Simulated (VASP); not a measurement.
# CdO: relaxation of cell and atoms with PBE

Crystal: CdO.

```
Cd O
1.0
     2.93867    0.00000    0.00000
     0.00000    2.93867    0.00000
     0.00000    0.00000    2.93867
Cd O
1 1
Direct
  0.00000 0.00000 0.00000
  0.50000 0.50000 0.50000
```

The cell was built by a generator and needn't be a form met in nature.

```yaml
Program: VASP 6.6.1
Task: relaxation of cell and atoms
Functional: PBE
Potentials_or_basis: VASP PAW PBE potentials, release 64 (Cd, O)
Cutoff: 520 eV
k_mesh: 6 × 6 × 6
Occupations: gaussian, width 0.1 eV
Spin: no spin polarisation
Target_pressure: 0.0001 GPa
Further_INCAR_settings: ALGO = Normal; EDIFF = 1e-07; IBRION = 2; EDIFFG = -0.002; NSW = 80; ISIF = 3
Target_pressure: 0.0001 GPa
```

| Item | Value |
| --- | --- |
| Relaxed volume | 12.71 Å³/atom |
| Relaxed cell | a = 2.941 Å, b = 2.941 Å, c = 2.941 Å, α = 90.00°, β = 90.00°, γ = 90.00° |
| Space group after relaxing (to 0.05 Å) | Pm-3m (No. 221) |
| Energy change on relaxing (the enthalpy is what falls) | -0.0 meV/atom |
| Ionic steps | 3 |
| Pressure after relaxing | 0.0 GPa |
| Band gap on the k mesh | none (metal or under the smearing width) |

Final structure:
```xyz
2
Lattice="2.9407 0.0000 0.0000 0.0000 2.9407 0.0000 0.0000 0.0000 2.9407" Properties=species:S:1:pos:R:3 pbc="T T T"
Cd    0.0000    0.0000    0.0000
O     1.4703    1.4703    1.4703
```

Levels at points of the mesh, in eV from the Fermi level:
| k point | band 5 | band 6 | band 7 | band 8 | band 9 | band 10 | band 11 | band 12 | band 13 |
| --- | --- | --- | --- | --- | --- | --- | --- | --- | --- |
| (0.00, 0.00, 0.00) | -6.76 | -6.76 | -1.70 | -1.08 | -1.08 | -1.08 | 13.95 | 13.95 | 15.64 |
| (0.50, 0.00, 0.00) | -7.41 | -6.72 | -4.41 | -0.08 | -0.08 | 4.12 | 5.31 | 14.51 | 14.51 |
| (0.50, 0.50, 0.00) | -7.15 | -6.39 | -3.74 | -3.74 | -0.38 | 3.05 | 8.62 | 8.62 | 14.21 |
| (0.50, 0.50, 0.50) | -6.37 | -6.37 | -0.97 | -0.97 | -0.97 | 5.56 | 5.56 | 5.56 | 8.98 |

Run time: 9.8 s on 1 thread of Intel(R) Xeon(R) Platinum 8488C (Sapphire Rapids), on a shared host, peak memory 0.14 GiB.

Caveat: the cell is relaxed towards a set pressure, so the enthalpy falls and the energy may rise.
